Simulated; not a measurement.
An input:

```yaml
crystal:
  lattice:
    - [2.2804283334, 0.0, 0.0]
    - [0.0, 2.2804283334, 0.0]
    - [0.0, 0.0, 2.2804283334]
  atoms:
    - { symbol: Ni, position: [0.0, 0.0, 0.0] }
hamiltonian:
  xc: revpbe
  pseudopotentials:
    kind: paw
    paw:
      Ni: "pseudopotentials/Ni.paw"
basis:
  ecutwfc: 420
  fft_grid_basis: typed
kpoints:
  mp_grid: { grid: [15, 15, 15], shift: [0, 0, 0] }
magnetization:
  spin_polarized: false
scf:
  occupations: { method: fermi_dirac, width: 0.1 }
  lower_state_search: "off"
output:
  stress: true
```

Terminal output

```
Engine: dft, aarch64-unknown-linux-gnu
Pseudopotentials: kind: paw
Pseudopotential: Ni, paw, valence charge 18, recommended cutoff 420 eV (normal) 
Functional definition: revPBE
  parameter kappa = 1.245
  parameter beta = 0.06672455060314922
  exchange = pbe_x(kappa = kappa, mu = beta*pi^2/3)
  correlation = pbe_c(beta = beta)
Crystal: 1 atoms, lattice volume = 11.859 Å³
Basis set: ecut = 420 eV, 251 PW (Γ)
Bands: 13, of which v1, the nominal top of the filled ones, is band 9 counted from 1 (8 counted from 0)
Symmetry: 48 space group operations
Space group: Pm-3m (ITA 221), of the structure as read, at distance tolerance 2.3e-5 Å
k-points: 120 of 3375
Non-local potential: Ni, projectors of the file, l = 0: 3, l = 1: 2, l = 2: 3, l = 3: 1
PAW form: soft (Blöchl's): semilocal exchange-correlation on the pseudo side does not see the compensation charge
PAW frozen core: Ni, regenerated for the run's functional, and the local potential with it (the file was generated under x = pbe(κ = 0.804, μ = 0.2195149727645171), c = pbe(β = 0.06672455060314922))
PAW one-centre angular grid: Ni, 590 points (default); XC on 64 Gauss nodes
Initial density: superposition of atomic densities (neutral atoms: chi_scale 0, normalization atom), corrected by the library's trained network
Initial wavefunctions: pseudopotential atomic-orbital guess
Functional: x = revpbe(κ = 1.245, μ = 0.2195149727645171), c = pbe(β = 0.06672455060314922)
SCF iter   1: F=—  HF=-5842.581552 eV  |F-HF|=—  |Δ(HF+E_count)|=         —  Δρ=5.23e-3  dr2=6.49e-4  ethr=1.77e-3  ⟨swp⟩=5.3  Hψ=8302  notcnv=0
SCF iter   2: F=—  HF=-5842.581474 eV  |F-HF|=—  |Δ(HF+E_count)|=   7.81e-5  Δρ=3.10e-3  dr2=5.12e-4  ethr=3.60e-6  ⟨swp⟩=2.5  Hψ=3562  notcnv=0
SCF iter   3: F=—  HF=-5842.581446 eV  |F-HF|=—  |Δ(HF+E_count)|=   2.72e-5  Δρ=8.42e-4  dr2=2.57e-5  ethr=2.85e-6  ⟨swp⟩=1.1  Hψ=1590  notcnv=0
SCF iter   4: F=—  HF=-5842.581450 eV  |F-HF|=—  |Δ(HF+E_count)|=   3.35e-6  Δρ=9.16e-5  dr2=4.62e-7  ethr=1.43e-7  ⟨swp⟩=1.6  Hψ=1760  notcnv=0
iter 5 did not close the SCF: its close was put off for the readings that it lacked (scf_convergence_deferred on its scf_iter line)
SCF iter   5: F=-5842.581450 eV  HF=-5842.581450 eV  |F-HF|=3.28e-8  |Δ(HF+E_count)|=   4.38e-8  Δρ=2.25e-5  dr2=3.04e-8  ethr=2.57e-9  ⟨swp⟩=2.6  Hψ=2621  notcnv=0
SCF iter   6: F=-5842.581450 eV  HF=-5842.581450 eV  |F-HF|=1.93e-9  |Δ(HF+E_count)|=   6.01e-9  Δρ=5.46e-6  dr2=1.87e-9  ethr=1.69e-10  ⟨swp⟩=2.9  Hψ=5548  notcnv=0
SCF 1 converged in 6 iterations: F = -5842.581450 eV  dr2 = 1.87e-9
SCF converged after 6 iterations
Free energy (F): -5842.581450 eV
Harris-Foulkes:  -5842.581450 eV  (|F-HF|=1.93e-9)
Internal energy: -5842.509673 eV  (E = F + TS)
E sigma→0 (E₀):  -5842.545561 eV
Entropy (-TS):   -0.071777 eV (-71.777 meV/atom)
Fermi energy:    16.324337 eV
--- Per-component energies (eV) ---
  E_band       = -313.683257
  E_kinetic    = 283.431248
  E_local      = -3686.395713  (includes V_loc(G=0)·N_el)
  E_nonlocal   = 638.840627
  E_hartree    = 1544.528392
  E_xc         = -84.325434
  E_vxc        = -108.607814  (∫ρ·V_xc dr)
  E_paw        = -1636.171222  (= ΣΔE_a)
  E_vpaw       = -530.012313  (= ΣTr[D̂ρ^β])
  E_aug_tail   = 0.000497  (compensation charges beyond the density's cutoff)
  E_ewald      = -2902.386587
  E_core_change = -0.031482  (= ΣΔE_core)
  E_smearing   = -0.071777  (= −TS)
  E_closure    = 0.000000  (closes the sum)
  Σ components = -5842.581450   (vs F -5842.581450, Δ=0.00e0)
--- Stress (GPa, compression-positive) ---
       13.550216       0.000000       0.000000
        0.000000      13.550216      -0.000000
        0.000000       0.000000      13.550216
  P = ⅓ Tr σ = 13.5502 GPa (135.502 kbar)
```

The revPBE equation of state behind this took 0.64 s (wall time) on 2 threads of Arm Neoverse V2. The host was shared, and the program was a development build.
